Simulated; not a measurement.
**Sr2CdPt2: phonons across the zone**

Computed with DFT PBE, scalar-relativistic, plane waves, PAW. Cutoff 420 eV, 8×8×8 k-points (Γ-centred), Gaussian smearing of 0.10 eV. No spin polarisation. Phonons by linear response, acoustic sum rule imposed.

Equilibrium structure at this level:
```
Sr Cd Pt
1.0
    -2.28973    3.02059    4.60822
     2.28973   -3.02059    4.60822
     2.28973    3.02059   -4.60822
Sr Cd Pt
2 1 2
Cartesian
  2.2897 0.0000 2.7540
  0.0000 3.0206 1.8542
  0.0000 0.0000 0.0000
  2.2897 1.6627 0.0000
  0.0000 1.3579 4.6082
```

It was reached by relaxing an invented guess, and it needn't be the stable form of this composition. In a metal, frequencies and elastic constants depend on the k mesh and the smearing, soft modes and shear constants most. Some empty bands missed the eigensolver's threshold. Spin–orbit coupling is left out, which matters for heavy elements. The q mesh is coarse, so values between its points are rough.

Force constants from linear response on a 2×2×2 q mesh.

(1) Is the structure dynamically stable on this mesh?

(2) Give the frequencies (cm⁻¹; i marks imaginary ones) at the irreducible q points, in fractions of the reciprocal vectors.

Results:

(1) Yes, on this mesh: no mode is imaginary.

(2)
```
                   q  star                                          frequencies
   0.000 0.000 0.000     1      0 0 0 75 76 83 84 97 98 115 115 123 126 140 140
  0.000 0.000 -0.500     2  17 57 68 68 69 71 79 81 107 112 114 129 129 137 151
  0.000 -0.500 0.000     2  53 55 62 73 78 81 83 94 100 104 111 127 129 131 152
 0.000 -0.500 -0.500     2  41 50 57 62 64 77 89 98 101 105 107 116 123 139 142
-0.500 -0.500 -0.500     1  41 46 72 75 75 75 80 83 103 104 106 108 142 143 151
```

Time and hardware: the PBE phonon run behind this took 7.5 min on 3 threads of AMD EPYC 9R45 (Zen 5), with a peak memory of 3 GiB. The command was `dft run input.yaml --threads 3 --pin off --max-ram 7680MiB --backend cpu --events-out ev --progress --plain --runs-dir out`. The host was shared with other jobs. The program was a development build.
